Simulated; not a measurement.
# TiGe2 at a changed volume: 73Ge nuclear quadrupole resonance

Cell: a COD entry, relaxed with PBE at fixed cell and then changed (volume scaled by 0.98, ions relaxed).

Space group Fddd:1 (No. 70); a = 4.9962, b = 8.5363, c = 8.8045 Å.

| site | Wyckoff | site symmetry | x | y | z |
| --- | --- | --- | --- | --- | --- |
| Ti | 8a | 222 | 0.0000 | 0.0000 | 0.0000 |
| Ge | 16g | ..2 | 0.5000 | 0.5000 | 0.6700 |

One atom of each set is listed; the run and its k-mesh use a cell of 6 atoms with edges of 6.13, 5.06, 4.95 Å.

Computed with an electronic-structure code: DFT, PBE, plane waves and PAW, scalar-relativistic, 420 eV cutoff, Γ-centred 12×12×12 k-points, Fermi–Dirac smearing 0.05 eV.

73Ge: I = 9/2, Q = -196.0 mb (year-2017 value). Static lattice, zero field.

**Question.** Predict the zero-field 73Ge lines of each site.

**Answer.** For I = 9/2 and η = 0 the lines are |C_Q|/24 times 1, 2, 3 and 4; η shifts the lowest up most. At large η the states mix, and weaker lines appear at sums of the main ones; lines under 5 % of the strongest are left out.

| site | atoms | V_zz (10²¹ V/m²) | C_Q (MHz) | η | line frequencies (MHz) |
| --- | --- | --- | --- | --- | --- |
| Ge | 4 | -12.00 | 56.9 | 0.25 | 3.44, 4.49, 7.02, 7.93, 9.43 |

With no gap above 0.1 eV, as in a metal, the gradients converge slowly in k; expect changes of a tenth or more on a denser mesh. At this changed cell the PBE pressure is 5 GPa.

The run behind this (6 atoms in its input) took 2.2 min of wall time on one thread of Intel Xeon Platinum 8488C (Sapphire Rapids), with a peak memory of 1.4 GiB. Launch command: `dft run input.yaml --threads 1 --pin off --max-ram 3072MiB --backend cpu --events-out ev --progress --plain --runs-dir out`. The host was shared, so the time is rough. The program was a development build.
